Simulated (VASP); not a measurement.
# Pd (an interface model) in VASP: a series of runs, part 2 of 2

VASP 6.6.1. The steps go on from the part before.

## 3. Single point, PBE

This run uses another cell than the first one, of 15.34 Å³/atom, 1.005 times its volume.

INCAR reads:

```
SYSTEM = Pd
  ALGO = Normal
  EDIFF = 1E-6
  ENCUT = 520
  GGA = PE
  ISIF = 2
  ISMEAR = 1
  KPAR = 2
  LASPH = .TRUE.
  LCHARG = .FALSE.
  LREAL = .FALSE.
  LWAVE = .FALSE.
  NELM = 100
  PREC = Accurate
  SIGMA = 0.1
```

KPOINTS reads:

```
k-points
0
G
  19 19 7
  0 0 0
```

POSCAR reads:

```
Pd                                      
1.0
    2.7849541900      0.0000000000      0.0000000000
   -1.3924771500      2.4118411400      0.0000000000
    0.0000000000      0.0000000000     11.4209370459
  Pd            
     5
Direct
     0.0000000000000000    0.0000000000000000    0.0008008491067646
     0.3333330000000032    0.6666669999999968    0.2012021931840434
     0.6666669999999968    0.3333330000000032    0.3999999600000024
     0.0000000000000000    1.0000000000000000    0.5987977368159551
     0.3333330000000032    0.6666669999999968    0.7991990808932338
```

Potentials or basis: VASP PAW PBE potentials, release 64 (Pd).

Launch:

```console
$ cat potpaw_PBE.64/Pd/POTCAR > POTCAR
$ mpirun -np 2 vasp_std > vasp.out
```

OUTCAR:

```text
SYSTEM = Pd
   EDIFF = 1E-6
   ENCUT = 520
   GGA = PE
   ISIF = 2
   ISMEAR = 1
   LASPH = .TRUE.
   LREAL = .FALSE.
   NELM = 100
   PREC = Accurate

 ion  position               nearest neighbor table
   1  0.000  0.000  0.001-   2 2.80   2 2.80   2 2.80   5 2.81   5 2.81   5 2.81
   2  0.333  0.667  0.201-   3 2.78   3 2.78   3 2.78   1 2.80   1 2.80   1 2.80
   3  0.667  0.333  0.400-   2 2.78   2 2.78   4 2.78   4 2.78   4 2.78   2 2.78
   4  0.000  0.000  0.599-   3 2.78   3 2.78   3 2.78   5 2.80   5 2.80   5 2.80
   5  0.333  0.667  0.799-   4 2.80   4 2.80   4 2.80   1 2.81   1 2.81   1 2.81

  LATTYP: Found a hexagonal cell.
 ALAT       =     2.7849541900
 C/A-ratio  =     4.1009425171

  Lattice vectors:

 A1 = (   2.7849541900,   0.0000000000,   0.0000000000)
 A2 = (  -1.3924771500,   2.4118411400,   0.0000000000)
 A3 = (   0.0000000000,   0.0000000000,  11.4209370459)

Analysis of symmetry for initial positions (statically):
=====================================================================
 Subroutine PRICEL returns:
 Original cell was already a primitive cell.

[... 180 lines left out ...]

 val. band max:        9.1351886325   @ k =   0.2105  -0.0000   0.2857
 cond. band min:       9.1360284114   @ k =   0.4211  -0.0000   0.2857
 fundamental gap:      0.0008397788
 Fermi energy:         9.1356361266

 k-point     1 :       0.0000    0.0000    0.0000
  band No.  band energies     occupation
      1       2.2929      2.00000
      2       3.5033      2.00000
      3       3.5060      2.00000
      4       4.1726      2.00000
      5       4.2070      2.00000
      6       6.2453      2.00000
[... 781 lines left out ...]
     29      14.0678      0.00000
     30      14.5675      0.00000

 [... further k-points ...]

------------------------ aborting loop because EDIFF is reached ----------------------------------------

  FORCE on cell =-STRESS in cart. coord.  units (eV):
  Direction    XX          YY          ZZ          XY          YZ          ZX
  --------------------------------------------------------------------------------------
  -------------------------------------------------------------------------------------
  Total       -0.2411872     -0.2411872      0.0143063      0.0000000     -0.0000000     -0.0000000
  in kB       -5.0372826     -5.0372829      0.2987914      0.0000001     -0.0000000     -0.0000000
  external PRESSURE =      -3.2585914 kB  Pullay stress =       0.0000000 kB

 VOLUME and BASIS-vectors are now :
 -----------------------------------------------------------------------------
  energy-cutoff  :      520.00
  volume of cell :       76.71
      direct lattice vectors                 reciprocal lattice vectors
     2.784954190  0.000000000  0.000000000     0.359072334  0.207310511  0.000000000
    -1.392477150  2.411841140  0.000000000     0.000000000  0.414621006  0.000000000
     0.000000000  0.000000000 11.420937046     0.000000000  0.000000000  0.087558490

 POSITION                                       TOTAL-FORCE (eV/Angst)
 -----------------------------------------------------------------------------------
      0.00000      0.00000      0.00915         0.000000     -0.000000     -0.002890
     -0.00000      1.60789      2.29792        -0.000000     -0.000000     -0.003280
      1.39248      0.80395      4.56837        -0.000000     -0.000000      0.000000
      0.00000      0.00000      6.83883         0.000000     -0.000000      0.003280
     -0.00000      1.60789      9.12760        -0.000000      0.000000      0.002890
 -----------------------------------------------------------------------------------
    total drift:                                0.000299     -0.000173      0.000084

  FREE ENERGIE OF THE ION-ELECTRON SYSTEM (eV)
  ---------------------------------------------------
  free  energy   TOTEN  =       -26.0214132371 eV

  energy  without entropy=      -26.0206241664  energy(sigma->0) =      -26.02115021
```

OSZICAR:

```text
N       E                     dE             d eps       ncg     rms          rms(c)
DAV:   1     0.337694630016E+03    0.33769E+03   -0.25511E+04 15000   0.163E+03
DAV:   2    -0.177591302875E+02   -0.35545E+03   -0.33843E+03 16684   0.363E+02
DAV:   3    -0.272510953565E+02   -0.94920E+01   -0.91101E+01 16148   0.630E+01
DAV:   4    -0.273525982988E+02   -0.10150E+00   -0.10138E+00 15582   0.646E+00
DAV:   5    -0.273542135188E+02   -0.16152E-02   -0.16152E-02 16350   0.855E-01    0.155E+01
DAV:   6    -0.260813219734E+02    0.12729E+01   -0.46168E+00 15084   0.157E+01    0.762E+00
DAV:   7    -0.263252097970E+02   -0.24389E+00   -0.12046E+00 16180   0.969E+00    0.688E+00
DAV:   8    -0.262569043989E+02    0.68305E-01   -0.25177E+00 16850   0.133E+01    0.596E+00
DAV:   9    -0.263890099681E+02   -0.13211E+00   -0.22183E+00 16028   0.134E+01    0.594E+00
DAV:  10    -0.260296535326E+02    0.35936E+00   -0.75266E-01 16068   0.966E+00    0.105E+00
DAV:  11    -0.260222182054E+02    0.74353E-02   -0.35325E-02 15498   0.150E+00    0.324E-01
DAV:  12    -0.260218641009E+02    0.35410E-03   -0.10547E-03 15922   0.267E-01    0.271E-01
DAV:  13    -0.260214768505E+02    0.38725E-03   -0.44905E-04 15864   0.176E-01    0.107E-01
DAV:  14    -0.260214226332E+02    0.54217E-04   -0.13074E-04 15940   0.938E-02    0.547E-02
DAV:  15    -0.260214174049E+02    0.52283E-05   -0.10586E-05 15444   0.243E-02    0.295E-02
DAV:  16    -0.260214134245E+02    0.39804E-05   -0.11269E-05  9628   0.246E-02    0.752E-03
DAV:  17    -0.260214132371E+02    0.18747E-06   -0.16477E-06  7626   0.104E-02
   1 F= -.26021413E+02 E0= -.26021150E+02  d E =-.789071E-03
```

Run time: 4.1 min. Hardware: 2 MPI ranks of Intel Xeon Platinum 8488C (Sapphire Rapids), shared host; peak memory 0.51 GiB.

What came out:

```
Free energy   : -26.0214 eV
Pressure      : -0.3 GPa
Largest force : 0.003 eV/Å
```

Forces on the atoms (eV/Å):
```
Pd   0.000  0.000 -0.003
Pd   0.000  0.000 -0.003
Pd   0.000  0.000  0.000
Pd   0.000  0.000  0.003
Pd   0.000  0.000  0.003
```

Stress tensor (GPa, compression positive):
```
-0.50  0.00  0.00
 0.00 -0.50  0.00
 0.00  0.00  0.03
```

Levels at points of the mesh, in eV from the Fermi level:
| k point | band 21 | band 22 | band 23 | band 24 | band 25 | band 26 | band 27 | band 28 | band 29 | band 30 |
| --- | --- | --- | --- | --- | --- | --- | --- | --- | --- | --- |
| (0.00, 0.00, 0.00) | -1.08 | -1.08 | -1.01 | -1.01 | -0.34 | -0.34 | -0.29 | -0.26 | -0.18 | -0.18 |

Caveat: the bands computed are all filled at some k points, so no gap is given.
